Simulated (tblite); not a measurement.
**Na2Te at GFN1-xTB (tblite): moving one setting at a time**

Which settings matter? One reference run, then one change at a time; some changes are unwise on purpose.

Method: GFN1-xTB (tblite), atoms fixed, no spin polarisation, in tblite 0.8.0.

## 1. The starting structure

It takes space group Fm-3m (No. 225, cubic). The conventional cell has a = 7.278 Å, b = 7.278 Å, c = 7.278 Å, α = 90.00°, β = 90.00°, γ = 90.00°. Around Te (site symmetry m-3m) lie 8 Na at 3.15 Å. Around Na (site symmetry -43m) lie 4 Te at 3.15 Å.

Coordinates:

```cif
data_structure
_symmetry_space_group_name_H-M 'P 1'
_symmetry_Int_Tables_number 1
_cell_length_a 5.1464
_cell_length_b 5.1464
_cell_length_c 5.1464
_cell_angle_alpha 60.000
_cell_angle_beta 60.000
_cell_angle_gamma 60.000
_cell_volume 96.38
loop_
_atom_site_label
_atom_site_type_symbol
_atom_site_fract_x
_atom_site_fract_y
_atom_site_fract_z
_atom_site_occupancy
Te1 Te 0.00000 0.00000 0.00000 1
Na1 Na 0.25000 0.25000 0.25000 1
Na2 Na 0.75000 0.75000 0.75000 1
```

The structure type (antifluorite) is imposed and need not be the compound's stable one.

## 2. The reference run

The input, run.py:

```python
import json
from ase import Atoms
from ase.build import make_supercell
from ase.units import Bohr, GPa, Hartree
from tblite.interface import Calculator

atoms = Atoms(['Te', 'Na', 'Na'],
              cell=[[-0.0, 3.639081, 3.639081], [3.639081, -0.0, 3.639081], [3.639081, 3.639081, 0.0]],
              scaled_positions=[[0.0, -0.0, -0.0], [0.25, 0.25, 0.25], [0.75, 0.75, 0.75]],
              pbc=True)
cluster = make_supercell(atoms, [[-2, 2, 2], [2, -2, 2], [2, 2, -2]])
calc = Calculator('GFN1-xTB', cluster.numbers, cluster.positions / Bohr, lattice=cluster.cell[:] / Bohr, periodic=cluster.pbc)
calc.set('temperature', 0.02 / Hartree)
calc.set('max-iter', 150)
res = calc.singlepoint()
levels = res.get('orbital-energies') * Hartree
nv = round(res.get('orbital-occupations').sum() / 2)
cells = len(cluster) // len(atoms)
out = {'energy_per_cell': res.get('energy') * Hartree / cells, 'homo': levels[nv - 1], 'lumo': levels[nv],
       'stress': (-res.get('virial') * Hartree / cluster.get_volume() / GPa).tolist(), 'charges': res.get('charges')[:len(atoms)].tolist(), 'electrons': 2 * nv / cells}
json.dump(out, open('results.json', 'w'))
for key, value in out.items():
    print(key, value)
```

Run with:

```bash
python run.py
```

The log of the run:

```text
------------------------------------------------------------
  cycle        total energy    energy error   density error
------------------------------------------------------------
      1     -142.9595389160  -1.4254414E+02   6.4556767E-01
      2     -143.6540056592  -6.9446674E-01   3.4590824E-01
      3     -144.1429934035  -4.8898774E-01   2.5143607E-01
      4     -145.0205703863  -8.7757698E-01   2.4984999E-02
      5     -145.0433392396  -2.2768853E-02   9.6651587E-04
      6     -145.0433041915   3.5048091E-05   1.0004227E-03
      7     -145.0433487330  -4.4541489E-05   3.9522843E-05
      8     -145.0433487962  -6.3174866E-08   3.6097497E-07
------------------------------------------------------------

 total:                                   3.861 sec
energy_per_cell -123.33845482373393
homo -5.93701948151675
lumo -3.5539658726726784
stress [[-2.0627063289435656, 6.6193406010918435e-06, 6.61934059460162e-06], [6.61934060110161e-06, -2.062706328944371, 6.619340509005608e-06], [6.619340594594665e-06, 6.6193405089919385e-06, -2.0627063289439773]]
charges [-0.6739337853906677, 0.33698897723899296, 0.33696754979046367]
electrons 8.0
```

It took 4.5 s on 1 thread of Arm Neoverse V1, shared host; peak memory 0.13 GiB.

Gap 2.38 eV; pressure -2.1 GPa. The 96 atoms of the cluster fold only a few k-points onto the zone centre, so gap and energy may not be converged in the cluster's size.

## 3. Change: accuracy = 0.01

Changes to run.py since step 2:

```diff
@@ -14,2 +14,3 @@
 calc.set('max-iter', 150)
+calc.set('accuracy', 0.01)
 res = calc.singlepoint()
```

Run with:

```bash
python run.py
```

The log of the run:

```text
------------------------------------------------------------
  cycle        total energy    energy error   density error
------------------------------------------------------------
      1     -142.9595389160  -1.4254414E+02   6.4556767E-01
      2     -143.6540056592  -6.9446674E-01   3.4590824E-01
      3     -144.1429934035  -4.8898774E-01   2.5143607E-01
      4     -145.0205703863  -8.7757698E-01   2.4984999E-02
      5     -145.0433392396  -2.2768853E-02   9.6651587E-04
      6     -145.0433041915   3.5048091E-05   1.0004227E-03
      7     -145.0433487330  -4.4541489E-05   3.9522843E-05
      8     -145.0433487962  -6.3174866E-08   3.6097497E-07
      9     -145.0433487962  -9.0949470E-13   1.3658256E-07
------------------------------------------------------------

 total:                                   3.916 sec
energy_per_cell -123.33845482373465
homo -5.937019854784242
lumo -3.553966473177945
stress [[-2.062705970956309, 6.619343889956007e-06, 6.619343985516044e-06], [6.619343889968684e-06, -2.0627059709562885, 6.619343833131667e-06], [6.619343985542961e-06, 6.61934383314758e-06, -2.062705970956251]]
charges [-0.6739335670870905, 0.3369888953375869, 0.33696761926093705]
electrons 8.0
```

Wall time 4.6 s (1 thread of Arm Neoverse V1, shared host); peak memory 0.14 GiB.

Against the reference run the gap moves by 0.00 eV and the energy by 0.0 meV/atom.

## 4. Change: temperature = 0.001

Changes to run.py since step 3:

```diff
@@ -12,5 +12,4 @@
 calc = Calculator('GFN1-xTB', cluster.numbers, cluster.positions / Bohr, lattice=cluster.cell[:] / Bohr, periodic=cluster.pbc)
-calc.set('temperature', 0.02 / Hartree)
+calc.set('temperature', 0.001 / Hartree)
 calc.set('max-iter', 150)
-calc.set('accuracy', 0.01)
 res = calc.singlepoint()
```

Run with:

```bash
python run.py
```

The log of the run:

```text
------------------------------------------------------------
  cycle        total energy    energy error   density error
------------------------------------------------------------
      1     -142.9595389160  -1.4254414E+02   6.4556767E-01
      2     -143.6540056592  -6.9446674E-01   3.4590824E-01
      3     -144.1429934035  -4.8898774E-01   2.5143607E-01
      4     -145.0205703863  -8.7757698E-01   2.4984999E-02
      5     -145.0433392396  -2.2768853E-02   9.6651587E-04
      6     -145.0433041915   3.5048091E-05   1.0004227E-03
      7     -145.0433487330  -4.4541489E-05   3.9522843E-05
      8     -145.0433487962  -6.3174951E-08   3.6097497E-07
------------------------------------------------------------

 total:                                   3.881 sec
energy_per_cell -123.33845482373398
homo -5.9370194815167405
lumo -3.553965872672811
stress [[-2.0627063289439107, 6.61934056794759e-06, 6.6193406932214614e-06], [6.6193405679985805e-06, -2.062706328944471, 6.6193405179076235e-06], [6.619340693287921e-06, 6.619340517874493e-06, -2.062706328943538]]
charges [-0.6739337853906534, 0.33698897723896176, 0.3369675497904502]
electrons 8.0
```

Wall time 4.6 s (1 thread of Arm Neoverse V1, shared host); peak memory 0.13 GiB.

Against the reference run the gap moves by 0.00 eV and the energy by 0.0 meV/atom.

## 5. Change: method = IPEA1-xTB

Changes to run.py since step 4:

```diff
@@ -11,4 +11,4 @@
 cluster = make_supercell(atoms, [[-2, 2, 2], [2, -2, 2], [2, 2, -2]])
-calc = Calculator('GFN1-xTB', cluster.numbers, cluster.positions / Bohr, lattice=cluster.cell[:] / Bohr, periodic=cluster.pbc)
-calc.set('temperature', 0.001 / Hartree)
+calc = Calculator('IPEA1-xTB', cluster.numbers, cluster.positions / Bohr, lattice=cluster.cell[:] / Bohr, periodic=cluster.pbc)
+calc.set('temperature', 0.02 / Hartree)
 calc.set('max-iter', 150)
```

Run with:

```bash
python run.py
```

The log of the run:

```text
------------------------------------------------------------
  cycle        total energy    energy error   density error
------------------------------------------------------------
      1     -144.3979621181  -1.4401758E+02   6.6356929E-01
      2     -145.1662080269  -7.6824591E-01   3.2434660E-01
      3     -145.1816223190  -1.5414292E-02   8.8731211E-02
      4     -145.1823730260  -7.5070696E-04   6.6671194E-03
      5     -145.1825612915  -1.8826545E-04   1.5561229E-03
      6     -145.1825758572  -1.4565741E-05   1.1007588E-03
      7     -145.1825860450  -1.0187774E-05   7.2225383E-05
      8     -145.1825860889  -4.3959091E-08   6.0446314E-07
------------------------------------------------------------

 total:                                   3.915 sec
energy_per_cell -123.45685606505977
homo -11.140807033938538
lumo -10.074210715642767
stress [[-3.20117943273214, -1.1634325801040539e-15, 1.5505040588314729e-15], [-1.2036358830168953e-15, -3.201179432732125, 1.3587615236383168e-14], [1.5551298106810594e-15, 1.3541216187255466e-14, -3.201179432732191]]
charges [-0.7430652497470869, 0.37153262487367195, 0.3715326248736789]
electrons 8.0
```

Run time: 4.6 s. Hardware: 1 thread of Arm Neoverse V1, shared host; peak memory 0.13 GiB.

Totals of another method or basis aren't compared here.

## 6. Change: mixer-damping = 1.0

Changes to run.py since step 5:

```diff
@@ -11,5 +11,6 @@
 cluster = make_supercell(atoms, [[-2, 2, 2], [2, -2, 2], [2, 2, -2]])
-calc = Calculator('IPEA1-xTB', cluster.numbers, cluster.positions / Bohr, lattice=cluster.cell[:] / Bohr, periodic=cluster.pbc)
+calc = Calculator('GFN1-xTB', cluster.numbers, cluster.positions / Bohr, lattice=cluster.cell[:] / Bohr, periodic=cluster.pbc)
 calc.set('temperature', 0.02 / Hartree)
 calc.set('max-iter', 150)
+calc.set('mixer-damping', 1.0)
 res = calc.singlepoint()
```

Run with:

```bash
python run.py
```

The log of the run:

```text
------------------------------------------------------------
  cycle        total energy    energy error   density error
------------------------------------------------------------
      1     -142.9595389160  -1.4254414E+02   6.4556767E-01
      2     -117.8220430301   2.5137496E+01   7.9602548E-01
      3     -134.6886761265  -1.6866633E+01   5.5284638E-01
      4     -144.6626035897  -9.9739275E+00   1.0052497E-01
      5     -145.0224691615  -3.5986557E-01   2.3200657E-02
      6     -145.0432405649  -2.0771403E-02   1.6814049E-03
      7     -145.0433485301  -1.0796514E-04   7.8056161E-05
      8     -145.0433487785  -2.4840648E-07   2.1649415E-05
      9     -145.0433487961  -1.7652326E-08   9.7018490E-07
------------------------------------------------------------

 total:                                   3.925 sec
energy_per_cell -123.33845482371633
homo -5.937024258322949
lumo -3.553975446504689
stress [[-2.0626991205038263, 6.619325646357367e-06, 6.619325670282825e-06], [6.619325646456787e-06, -2.0626991205037193, 6.619325570683026e-06], [6.6193256702787836e-06, 6.61932557069342e-06, -2.062699120503858]]
charges [-0.6739321526711561, 0.33698674582877525, 0.3369682635345825]
electrons 8.0
```

It took 4.6 s on 1 thread of Arm Neoverse V1, shared host; peak memory 0.13 GiB.

Against the reference run the gap moves by 0.00 eV and the energy by 0.0 meV/atom.

## 7. Change: cluster = 1x1x1

Changes to run.py since step 6:

```diff
@@ -10,3 +10,3 @@
               pbc=True)
-cluster = make_supercell(atoms, [[-2, 2, 2], [2, -2, 2], [2, 2, -2]])
+cluster = make_supercell(atoms, [[-1, 1, 1], [1, -1, 1], [1, 1, -1]])
 calc = Calculator('GFN1-xTB', cluster.numbers, cluster.positions / Bohr, lattice=cluster.cell[:] / Bohr, periodic=cluster.pbc)
@@ -14,3 +14,2 @@
 calc.set('max-iter', 150)
-calc.set('mixer-damping', 1.0)
 res = calc.singlepoint()
```

Run with:

```bash
python run.py
```

The log of the run:

```text
------------------------------------------------------------
  cycle        total energy    energy error   density error
------------------------------------------------------------
      1     -17.62088333373  -1.7568959E+01   6.7640889E-01
      2     -17.94532668131  -3.2444335E-01   3.0083219E-01
      3     -17.96574803418  -2.0421353E-02   1.7046066E-01
      4     -17.97675218354  -1.1004149E-02   6.6098262E-03
      5     -17.97690012757  -1.4794402E-04   3.1035563E-04
      6     -17.97690041340  -2.8583399E-07   8.5619782E-05
      7     -17.97690044512  -3.1716883E-08   7.8026462E-07
------------------------------------------------------------

 total:                                   0.358 sec
energy_per_cell -122.29409438342749
homo -6.949681542379798
lumo -5.460899794237981
stress [[-0.7510381940156386, 2.149766963118582e-05, 2.1497669630392193e-05], [2.149766963133339e-05, -0.7510381940156801, 2.1497669474568753e-05], [2.1497669630176847e-05, 2.1497669474552124e-05, -0.751038194015724]]
charges [-0.7681056838342527, 0.3841062100906449, 0.3839735658490708]
electrons 8.0
```

Run time: 1 s. Hardware: 1 thread of Arm Neoverse V1, shared host; peak memory 0.094 GiB.

Against the reference run the gap moves by -0.89 eV and the energy by +348.1 meV/atom. One cell at the zone centre alone can't describe the crystal.

## 8. What moved

| change | ends | gap (eV) | energy (meV/atom) | pressure (GPa) | time |
| --- | --- | --- | --- | --- | --- |
| none | converged | 2.38 | 0 | -2.1 | 4.5 s |
| accuracy = 0.01 | converged | 0.00 | 0.0 | 0.0 | 4.6 s |
| temperature = 0.001 | converged | 0.00 | 0.0 | 0.0 | 4.6 s |
| method = IPEA1-xTB | converged | -1.32 | – | -1.1 | 4.6 s |
| mixer-damping = 1.0 | converged | 0.00 | 0.0 | 0.0 | 4.6 s |
| cluster = 1x1x1 | converged | -0.89 | +348.1 | +1.3 | 1 s |

The first row holds values, the others changes from it. Keys are the program's: temperature in eV (tblite) or K (CP2K), cutoffs in Ry, CUTOFP in Å. Among the numerical settings, cluster = 1x1x1 moves the energy most (+348.1 meV/atom). The changed runs test settings; they are no properties of the crystal.
